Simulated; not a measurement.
**Zr2ScF3 (P31m) at 2 levels of theory**

One geometry, relaxed with PBE; plane waves with PAW potentials, scalar-relativistic. No spin polarisation. Gaps are the least over mesh and band path; pressure is positive in compression.

```cif
data_structure
_symmetry_space_group_name_H-M 'P31m'
_symmetry_Int_Tables_number 157
_cell_length_a 5.5808
_cell_length_b 5.5808
_cell_length_c 8.0597
_cell_angle_alpha 90.000
_cell_angle_beta 90.000
_cell_angle_gamma 120.000
_cell_volume 217.39
loop_
_atom_site_label
_atom_site_type_symbol
_atom_site_symmetry_multiplicity
_atom_site_Wyckoff_symbol
_atom_site_fract_x
_atom_site_fract_y
_atom_site_fract_z
_atom_site_occupancy
Zr1 Zr 1 a 0.00000 0.00000 0.19788 1
Zr2 Zr 3 c 0.34377 0.00000 0.48852 1
Sc1 Sc 2 b 0.66667 0.33333 0.16722 1
F1 F 3 c 0.00000 0.34096 0.02128 1
F2 F 3 c 0.00000 0.68075 0.65276 1
```

| level | cutoff (eV) | k mesh | gap (eV) | pressure (GPa) |
| --- | --- | --- | --- | --- |
| PBE | 420 | 6×6×6 | 0.28 | 0.0 |

What comes out on the same cell with PBEsol?

| level | cutoff (eV) | k mesh | gap (eV) | pressure (GPa) |
| --- | --- | --- | --- | --- |
| PBEsol | 420 | 6×6×6 | 0.27 | -3.5 |

The cell holds layers, chains or molecules and no dispersion correction was added, so their binding is poorly described.

The structure comes from a proposed guess; another structure or a mixture of phases may lie lower.

Wall-clock times with 12 atoms in the input, where recorded: PBEsol single point, 2.3 min; PBE single point, 2.5 min; PBE cell relaxation (2 runs), 62 s to 8.5 min each. They ran on one thread of Intel Xeon 6975P-C (Granite Rapids). Each time covers all that its run computed. The hosts were shared with other jobs. The program was a development build.
